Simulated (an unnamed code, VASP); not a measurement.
# Two plane-wave programs on Ru

```xyz
2
Lattice="0.0000 2.4923 2.4923 2.4923 0.0000 2.4923 2.4923 2.4923 0.0000" Properties=species:S:1:pos:R:3 pbc="T T T"
Ru    2.4923    2.4923    2.4923
Ru    3.7385    3.7385    3.7385
```

Alike in both runs: task relaxation of cell and atoms; functional PBE; k mesh 6 × 6 × 6; occupations gaussian, width 0.1 eV; no spin polarisation.

```csv
,VASP,unnamed code
version,VASP 6.6.1,unnamed code
potentials or method,"VASP PAW PBE potentials, release 64 (Ru_pv)","scalar-relativistic, plane waves, PAW"
plane-wave cutoff (eV),600,420
valence electrons in the cell,28,32
```

The unnamed code gave:

```
gap on the k mesh at the Fermi level, each at its own relaxed structure (eV) : none
relaxed volume (Å³/atom)                                                     : 20.28
relaxed cell length with the largest relative difference (Å)                 : 3.856
energy change over the relaxation (meV/atom)                                 : -962
```

Task: Which values does VASP return?

Result: gap on the k mesh at the Fermi level, each at its own relaxed structure (eV): none; relaxed volume (Å³/atom): 20.28; relaxed cell length with the largest relative difference (Å): 3.857; energy change over the relaxation (meV/atom): -986.

A gap of «none» marks a metal or a gap that the smearing closes. The two sets of potentials don't hold the same shells in valence.

Caveats: the k mesh is coarse (spacing up to 0.36 Å⁻¹), so the values aren't converged; the volume moved by over 15 %.
